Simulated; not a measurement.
# Phonon dispersion of V$_{2}$O$_{5}$

Theory: DFT PBE, scalar-relativistic, plane waves, PAW. Settings: 420 eV plane-wave cutoff, Γ-centred 6×6×6 mesh, fixed occupations. No spin polarisation. Phonons by linear response, acoustic sum rule imposed.

The cell, relaxed at this level:
```yaml
crystal:
  lattice:
    - [5.89878, 0.00000, 0.00000]
    - [-2.94939, 5.10849, 0.00000]
    - [0.00000, 0.00000, 4.87752]
  atoms:
    - { symbol: V, position: [0.33333, 0.66667, 0.38043] }
    - { symbol: V, position: [0.66667, 0.33333, 0.38043] }
    - { symbol: O, position: [0.33333, 0.66667, 0.05504] }
    - { symbol: O, position: [0.00000, 0.50000, 0.48936] }
    - { symbol: O, position: [0.50000, 0.50000, 0.48936] }
    - { symbol: O, position: [0.50000, 0.00000, 0.48936] }
    - { symbol: O, position: [0.66667, 0.33333, 0.05504] }
```

It was reached by relaxing an invented guess, and it needn't be the stable form of this composition. The q mesh is coarse, so values between its points are rough. No dispersion correction is applied, so modes and constants that involve weak contacts between layers, chains or molecules come out too soft.

Force constants from linear response on a 1×1×2 q mesh.

Path: Γ–M–K–Γ–A–L–H–A | L–M | H–K. Only the points of the 1×1×2 mesh were computed; the rest is interpolation, which is rough on so few points. On the mesh no mode is imaginary. Distance along the path (Å⁻¹), then the branches (cm⁻¹, negative for imaginary; the LO field is included):
```
0.000  0 0 0 76 105 105 184 229 229 322 322 354 354 455 542 542 640 901 926 1016 1034
0.154  -34 -17 63 88 106 108 183 228 230 313 321 356 357 454 536 544 640 905 926 1017 1034
0.307  -66 21 99 107 114 122 180 225 234 294 317 359 365 451 523 550 640 908 932 1020 1033
0.461  -88 38 101 112 139 153 178 218 240 274 310 361 374 450 512 555 640 904 943 1023 1031
0.615  -96 45 100 113 147 171 177 210 243 265 306 362 378 449 507 557 640 902 948 1026 1029
0.704  -94 46 96 116 145 174 175 209 244 263 310 361 376 450 498 566 640 904 945 1026 1029
0.792  -90 51 88 120 143 171 179 205 246 258 320 359 373 451 483 582 640 910 939 1026 1029
0.881  -88 59 79 124 146 163 186 199 248 255 332 353 372 454 469 593 641 918 931 1026 1028
0.970  -87 69 69 125 154 154 192 192 249 254 343 343 371 460 460 597 641 924 924 1027 1027
1.148  -84 48 88 118 136 171 173 210 244 261 326 357 370 451 481 584 641 920 928 1024 1030
1.325  -67 25 98 100 121 140 178 222 236 285 320 359 366 451 510 561 640 920 923 1020 1032
1.503  -37 -16 67 93 105 109 183 228 231 310 321 356 358 453 533 546 640 907 925 1017 1034
1.680  0 0 0 76 105 105 184 229 229 322 322 354 354 455 542 542 640 901 926 1016 1034
1.761  6 6 10 76 104 104 184 229 229 322 322 354 354 468 542 542 640 640 901 1016 1068
1.922  17 17 28 76 98 98 176 230 230 320 320 356 356 466 541 541 640 640 898 1020 1068
2.083  26 26 42 76 88 88 165 231 231 318 318 359 359 465 540 540 640 640 893 1024 1069
2.244  31 31 49 76 80 80 157 232 232 316 316 362 362 464 540 540 640 640 890 1027 1069
2.401  27 35 51 76 80 83 155 232 233 314 316 362 362 462 538 540 640 653 891 1028 1069
2.555  -36 -36 78 80 94 106 153 230 235 299 316 366 366 454 526 544 640 727 896 1031 1065
2.709  -67 -48 77 84 123 139 152 224 239 277 313 368 373 447 510 549 640 801 901 1036 1059
2.862  -82 -39 72 87 132 154 169 214 245 261 308 370 380 445 499 553 640 841 904 1042 1053
2.984  -84 -36 69 88 132 154 175 211 246 258 308 370 380 445 496 555 640 847 904 1043 1051
3.072  -78 -32 63 93 129 151 178 208 247 254 316 367 380 446 485 565 640 853 900 1044 1051
3.161  -71 -22 53 98 128 145 182 202 249 250 328 361 379 448 472 575 640 863 894 1044 1050
3.250  -66 20 40 101 131 138 188 196 247 250 340 351 379 453 461 581 640 875 886 1046 1048
3.383  -66 -16 48 99 128 141 182 201 248 249 336 355 379 450 466 579 640 868 891 1044 1049
3.561  -59 -46 70 86 118 148 158 220 243 265 322 364 376 446 493 563 640 825 900 1038 1056
3.738  -42 -35 74 79 98 118 152 228 236 293 318 364 368 452 520 548 640 746 897 1032 1063
3.916  26 34 52 76 80 84 155 232 233 313 316 362 363 461 537 540 640 657 891 1028 1068
4.004  -84 -36 70 88 132 155 175 211 246 258 307 370 381 445 498 553 640 846 904 1043 1051
4.165  -86 -29 75 92 135 158 174 211 245 259 306 369 380 446 499 554 640 853 910 1041 1049
4.326  -90 17 86 101 140 166 172 211 245 262 306 366 379 447 502 555 640 872 924 1036 1042
4.487  -94 39 96 110 145 171 174 211 244 264 306 363 378 448 506 557 640 892 940 1029 1034
4.649  -96 45 100 113 147 171 177 210 243 265 306 362 378 449 507 557 640 902 948 1026 1029
4.729  -67 33 33 102 135 135 192 192 247 250 346 346 378 457 457 582 640 882 882 1046 1046
4.890  -73 45 45 109 141 141 192 192 249 250 345 345 376 458 458 586 640 893 893 1042 1042
5.051  -82 59 59 118 149 149 192 192 249 252 344 344 374 459 459 592 640 909 909 1034 1034
5.212  -87 68 68 124 154 154 192 192 249 253 343 343 372 460 460 596 641 922 922 1028 1028
```

Run time: the PBE phonon run behind this took 26 min on one thread of Arm Neoverse V2, with a peak memory of 2 GiB. The command was `dft run input.yaml --threads 1 --pin off --max-ram 2560MiB --backend cpu --events-out ev --progress --plain --runs-dir out`. The host was shared, so the time is rough. The program was a development build.
